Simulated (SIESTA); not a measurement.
**MgSe under changes of volume**

One of the cells (24.086 Å³/atom); the others are scaled copies at fixed shape and fractional positions:

```
Mg Se
1.0
     4.49026    0.00000    0.00000
    -2.24513    3.88868    0.00000
     0.00000    0.00000    2.75881
Mg Se
1 1
Direct
  0.00000 0.00000 0.00000
  0.66667 0.33333 0.50000
```

The cell was built by a generator and needn't be a form met in nature.

| Item | Value |
| --- | --- |
| Program | SIESTA 5.4.2 |
| Functional | LDA |
| Potentials or basis | PseudoDojo 0.4 standard (LDA files) |
| Basis | DZDP (energy shift 0.002 Ry) |
| Grid cutoff | 800 Ry |
| Energy shift | 0.002 Ry |
| k mesh | 5 × 5 × 8 |
| Occupations | fermi-dirac, width 0.05 eV |
| Spin | non-collinear spin, zero start |
| Starting moments | [[0.0, 0.0, 0.0], [0.0, 0.0, 0.0]] μB |

```csv
volume (Å³/atom),energy over the lowest point (meV/atom),pressure (GPa)
22.641,?,?
23.123,53.24,6.4
23.604,35.75,5.1
24.086,21.95,4.0
24.568,11.55,2.9
25.049,4.31,1.9
25.531,0.00,0.9
```

Q: What does the run at 22.641 Å³/atom give?

A: Energy over the lowest point 74.65 meV/atom; pressure 7.7 GPa.

Worked out: A Birch-Murnaghan fit of order 3 (a polynomial in V^(-2/3)) to the other rows has its minimum at 26.08 Å³/atom, just outside them, with B0 = V·E''(V) = 44 GPa and B' = 3.2 at fixed shape and positions, which overstates the stiffness. It gives 74.75 meV/atom at 22.641 Å³/atom, against the run's 74.65, and -dE/dV = 7.9 GPa, against 7.7.

Energies are extrapolated to zero smearing.

Caveats: semicore shells carry a single zeta, which can move pressures by several GPa and volumes by a few percent; the basis of atomic orbitals isn't converged, which shifts pressures, moduli and gaps.

Run times: 7 timed runs behind this (LDA single point; inputs of 2 atoms) took 94 s to 2.1 min of wall time each (median 1.7 min), on one thread of Arm Neoverse V1. Launch command of the longest: `siesta < MgSe.fdf > MgSe.out 2>&1`. The hosts were shared with other jobs.
